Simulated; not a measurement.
Input

```yaml
crystal:
  lattice:
    - [-1.6504053729, 1.6504053729, 1.6504053729]
    - [1.6504053729, -1.6504053729, 1.6504053729]
    - [1.6504053729, 1.6504053729, -1.6504053729]
  atoms:
    - { symbol: Ga, position: [0.0, 0.0, 0.0] }
hamiltonian:
  xc: pbesol
  pseudopotentials:
    kind: paw
    paw:
      Ga: "pseudopotentials/Ga.paw"
basis:
  ecutwfc: 420
  fft_grid_basis: typed
kpoints:
  mp_grid: { grid: [22, 22, 22], shift: [0, 0, 0] }
magnetization:
  spin_polarized: false
scf:
  occupations: { method: fermi_dirac, width: 0.1 }
```

Output

```
Warning: the record states the generating functional pbe (its physics header spells it `PBE`), which answers neither for hamiltonian.xc's functional nor for the pbesol family's — results may be inconsistent (PPs are generated against a specific XC)
Engine: dft, aarch64-unknown-linux-gnu
Pseudopotentials: kind: paw
Pseudopotential: Ga, paw, valence charge 13, recommended cutoff 420 eV (normal) 
Functional definition: PBEsol
  exchange = pbesol_x
  correlation = pbesol_c
Crystal: 1 atoms, lattice volume = 17.982 Å³
Basis set: ecut = 420 eV, 369 PW (Γ)
Bands: 11, of which v1, the nominal top of the filled ones, is band 7 counted from 1 (6 counted from 0)
Symmetry: 48 space group operations
Space group: Im-3m (ITA 229), of the structure as read, at distance tolerance 2.6e-5 Å
k-points: 328 of 10648
Non-local potential: Ga, projectors of the file, l = 0: 2, l = 1: 2, l = 2: 3, l = 3: 1
PAW form: soft (Blöchl's): semilocal exchange-correlation on the pseudo side does not see the compensation charge
PAW frozen core: Ga, regenerated for the run's functional, and the local potential with it (the file was generated under x = pbe(κ = 0.804, μ = 0.2195149727645171), c = pbe(β = 0.06672455060314922))
PAW one-centre angular grid: Ga, 590 points (default); XC on 64 Gauss nodes
Initial density: superposition of atomic densities (neutral atoms: chi_scale 0, normalization atom), corrected by the library's trained network
Initial wavefunctions: pseudopotential atomic-orbital guess
Functional: x = pbesol(κ = 0.804, μ = 0.12345679012345678), c = pbesol(β = 0.046)
SCF iter   1: F=—  HF=-3743.170234 eV  |F-HF|=—  |Δ(HF+E_count)|=         —  Δρ=1.39e-3  dr2=2.68e-4  ethr=1.77e-3  ⟨swp⟩=5.0  Hψ=21040  notcnv=0
SCF iter   2: F=—  HF=-3743.169725 eV  |F-HF|=—  |Δ(HF+E_count)|=   5.09e-4  Δρ=3.15e-4  dr2=8.70e-6  ethr=2.06e-6  ⟨swp⟩=2.0  Hψ=8274  notcnv=0
SCF iter   3: F=—  HF=-3743.169732 eV  |F-HF|=—  |Δ(HF+E_count)|=   7.11e-6  Δρ=1.57e-4  dr2=2.07e-6  ethr=6.70e-8  ⟨swp⟩=1.0  Hψ=3533  notcnv=0
iter 4 did not close the SCF: its close was put off for the readings that it lacked (scf_convergence_deferred on its scf_iter line)
SCF iter   4: F=-3743.169735 eV  HF=-3743.169735 eV  |F-HF|=4.48e-8  |Δ(HF+E_count)|=   2.77e-6  Δρ=1.96e-5  dr2=1.41e-8  ethr=1.59e-8  ⟨swp⟩=2.0  Hψ=4012  notcnv=0
iter 5 did not close the SCF: its close was put off for the readings that it lacked (scf_convergence_deferred on its scf_iter line)
SCF iter   5: F=-3743.169735 eV  HF=-3743.169735 eV  |F-HF|=3.17e-9  |Δ(HF+E_count)|=   6.04e-8  Δρ=5.73e-6  dr2=3.11e-9  ethr=1.09e-10  ⟨swp⟩=2.0  Hψ=5685  notcnv=0
SCF iter   6: F=-3743.169735 eV  HF=-3743.169735 eV  |F-HF|=2.46e-10  |Δ(HF+E_count)|=  7.26e-10  Δρ=1.24e-6  dr2=1.48e-10  ethr=2.39e-11  ⟨swp⟩=1.1  Hψ=10918  notcnv=0
SCF 1 converged in 6 iterations: F = -3743.169735 eV  dr2 = 1.48e-10
SCF converged after 6 iterations
Free energy (F): -3743.169735 eV
Harris-Foulkes:  -3743.169735 eV  (|F-HF|=2.46e-10)
Internal energy: -3743.157169 eV  (E = F + TS)
E sigma→0 (E₀):  -3743.163452 eV
Entropy (-TS):   -0.012566 eV (-12.566 meV/atom)
Fermi energy:    10.233219 eV
--- Per-component energies (eV) ---
  E_band       = -28.821076
  E_kinetic    = 115.212016
  E_local      = -1748.284628  (includes V_loc(G=0)·N_el)
  E_nonlocal   = 423.203415
  E_hartree    = 822.430910
  E_xc         = -69.201936
  E_vxc        = -58.755577  (∫ρ·V_xc dr)
  E_paw        = -1945.857825  (= ΣΔE_a)
  E_vpaw       = -405.058730  (= ΣTr[D̂ρ^β])
  E_aug_tail   = -0.000097  (compensation charges beyond the density's cutoff)
  E_ewald      = -1341.522002
  E_core_change = 0.862978  (= ΣΔE_core)
  E_smearing   = -0.012566  (= −TS)
  E_closure    = 0.000000  (closes the sum)
  Σ components = -3743.169735   (vs F -3743.169735, Δ=0.00e0)
```

Timing: the run behind this took 1.6 s of wall time on 2 threads (processor not recorded). The program was a development build.
